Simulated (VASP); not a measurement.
Crystal: AlCl.

```
Al Cl
1.0
     0.00000    2.84863    2.84863
     2.84863    0.00000    2.84863
     2.84863    2.84863    0.00000
Al Cl
1 1
Direct
  0.50000 0.50000 0.50000
  0.00000 0.00000 0.00000
```

The cell was built by a generator and needn't be a form met in nature.

```yaml
Program: VASP 6.6.1
Task: relaxation of cell and atoms
Functional: PBE
Dispersion: MBD-FI
Potentials_or_basis: VASP PAW PBE potentials, release 64 (Al, Cl)
Cutoff: 600 eV
k_mesh: 8 × 8 × 8
Occupations: fermi-dirac, width 0.05 eV
Spin: no spin polarisation
```

At the start: pressure 4.3 GPa; volume 23.12 Å³/atom.

Task: Where does the relaxation end?

Result: Over 4 steps the energy falls by 40.5 meV/atom and the volume is 26.99 Å³/atom (+16.8 %); space group Fm-3m (No. 225, to 0.05 Å).

The path:
```csv
step,energy change (eV),largest force (eV/Å),pressure (GPa),volume (Å³)
1,0.0000,0.0000,4.30,46.23
2,-0.0681,0.0000,1.60,50.51
3,-0.0811,0.0000,0.16,53.60
4,-0.0809,0.0000,0.03,53.98
```

Final structure:
```
CELL_PARAMETERS angstrom
0.00000 2.99958 2.99958
2.99958 0.00000 2.99958
2.99958 2.99958 0.00000
ATOMIC_POSITIONS crystal
Al 0.50000 0.50000 0.50000
Cl 0.00000 0.00000 0.00000
```

Caveat: the volume moved by over 15 % at a fixed basis, so the end points are rough.

Time and hardware: the VASP run behind this (2 atoms in its input) needed 2 min (wall time) on one MPI rank of Intel Xeon Platinum 8488C (Sapphire Rapids). The command was `mpirun -np 1 vasp_std > vasp.out`. The host was shared, so the time is rough.
